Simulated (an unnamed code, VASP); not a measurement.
## Two plane-wave programs on MgO

The input INCAR:

```
PREC     = Accurate       # precision mode
ENCUT    = 520            # plane-wave cutoff, eV
EDIFF    = 1E-7           # SCF threshold, eV
ISMEAR   = 0              # smearing method
SIGMA    = 0.02           # smearing width, eV
LREAL    = False          # projectors in reciprocal space
LASPH    = True           # aspherical terms in the spheres
NELM     = 80             # most SCF steps
ALGO     = Fast           # electronic algorithm
ISIF     = 2              # what is computed and relaxed
LWAVE    = False          # write WAVECAR
LCHARG   = False          # write CHGCAR
LDIPOL   = True         
IDIPOL   = 3            
DIPOL    = 0.5 0.5 0.500
GGA      = PE             # functional
IVDW     = 12             # dispersion correction
NBANDS   = 11             # bands
```

KPOINTS

```
Automatic mesh
0
Gamma
  9 9 1
```

POSCAR

```
MgO
1.0
    3.1300000000      0.0000000000      0.0000000000
   -1.5650000000      2.7106595138      0.0000000000
    0.0000000000      0.0000000000     28.0000000000
Mg O
1 1
Direct
    0.3333333333      0.6666666667      0.5076607143
    0.6666666667      0.3333333333      0.4923392857
```

Input for the unnamed code:

```yaml
crystal:
  lattice:
    - [3.13, 0.0, 0.0]
    - [-1.565, 2.7106595138, 0.0]
    - [0.0, 0.0, 28.0]
  atoms:
    - { symbol: Mg, position: [0.3333333333, 0.6666666667, 0.5076607143] }
    - { symbol: O, position: [0.6666666667, 0.3333333333, 0.4923392857] }
  periodic: [true, true, false]
basis:
  ecutwfc: 420
kpoints:
  mp_grid: { grid: [9, 9, 1] }
hamiltonian:
  xc: pbe
  dispersion: d3bj
scf:
  occupations: { method: gaussian, width: 0.02 }
output:
  forces: true
  stress: true
  eigenvalues: true
```

Alike in both runs: task single point; functional PBE; dispersion D3(BJ); k mesh 9 × 9 × 1; occupations gaussian, width 0.02 eV; no spin polarisation.

```csv
,VASP,unnamed code
version,VASP 6.6.1,unnamed code
potentials or method,"VASP PAW PBE potentials, release 64 (Mg, O)","scalar-relativistic, plane waves, PAW"
plane-wave cutoff (eV),520,420
valence electrons in the cell,8,16
```

The unnamed code gave:

| Quantity | Value |
| --- | --- |
| gap on the k mesh at the Fermi level (eV) | 2.15 |
| least direct gap on the mesh (eV) | 2.15 |
| rms of the force components (eV/Å) | 0.945 |

Question: What did VASP give for the same quantities?

Answer: gap on the k mesh at the Fermi level (eV): 2.13; least direct gap on the mesh (eV): 2.13; rms of the force components (eV/Å): 0.964.

Atom by atom the forces differ by 0.018 eV/Å (rms over components). The two sets of potentials don't hold the same shells in valence.

As with any semilocal functional, this PBE gap is likely too small.

How long it took:

|  | unnamed code | VASP |
| --- | --- | --- |
| wall time | 1.8 s | not given |
| run on | 4 threads | 1 core |
| processor | Intel Xeon Platinum 8259CL (Skylake/Cascade Lake) | Intel Xeon Platinum 8488C (Sapphire Rapids) |
| launch command | `dft run input.yaml --threads 4 --pin off --max-ram 12288MiB --backend cpu --events-out ev --progress --plain --runs-dir out` | `mpirun -np 1 vasp_std > vasp.out` |

Each time is that of a single run on a host shared with other jobs, which can slow it. A time includes anything else that the run computed. The unnamed code was a development build. These times show the scale of the cost.
